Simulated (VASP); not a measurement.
A run of VASP 6.6.1 is set up as follows.

Contents of INCAR:

```
PREC     = Accurate       # precision mode
ENCUT    = 520            # plane-wave cutoff, eV
EDIFF    = 1E-6           # SCF threshold, eV
ISMEAR   = 0              # smearing method
SIGMA    = 0.03           # smearing width, eV
LREAL    = False          # projectors in reciprocal space
LASPH    = True           # aspherical terms in the spheres
NELM     = 100            # most SCF steps
ALGO     = Normal         # electronic algorithm
ISIF     = 2              # what is computed and relaxed
LWAVE    = False          # write WAVECAR
LCHARG   = True           # write CHGCAR
LDIPOL   = True         
IDIPOL   = 3            
DIPOL    = 0.5 0.5 0.500
METAGGA  = R2SCAN         # meta-GGA
LMIXTAU  = True         
LVHAR    = True         
LVACPOTAV= True         
KPAR     = 2
```

Contents of KPOINTS:

```
regular mesh
0
Gamma
  7 7 1
```

POSCAR

```
MgSe                                    
1.0
    3.8633769400      0.0000000000      0.0000000000
    0.0000000000      3.8633769400      0.0000000000
    0.0000000000      0.0000000000     22.1954600000
  Mg              Se            
     4     4
Direct
     1.0000000000000000    0.0000000000000000    0.3226545325837700
     0.5000000000000000    0.5000000000000000    0.4334218048890612
     0.0000000000000000    0.0000000000000000    0.5665781951109388
     0.5000000000000000    0.5000000000000000    0.6773454674162300
     0.5000000000000000    0.5000000000000000    0.3105824006769377
     1.0000000000000000    1.0000000000000000    0.4405845648573472
     0.5000000000000000    0.5000000000000000    0.5594154351426528
     1.0000000000000000    1.0000000000000000    0.6894175993230625
```

Potentials or basis: VASP PAW PBE potentials, release 64 (Mg, Se).

Command:

```console
$ cat potpaw_PBE.64/Mg/POTCAR potpaw_PBE.64/Se/POTCAR > POTCAR
$ mpirun -np 2 vasp_std > vasp.out
```

(1) What does it give for the ionisation potential of the upper face?

(2) Predict the largest force.

(3) Estimate the band gap on the k mesh.

## Answers

(1) 5.63 eV.

(2) 0.010 eV/Å.

(3) 2.85 eV, indirect (least direct gap 3.02 eV).

Caveat: the PAW data sets were made with another functional, which shifts forces and pressure a little.

The VASP run behind this took 13 min of wall time on 2 MPI ranks of Intel Xeon Platinum 8488C (Sapphire Rapids). The host was shared with other jobs.
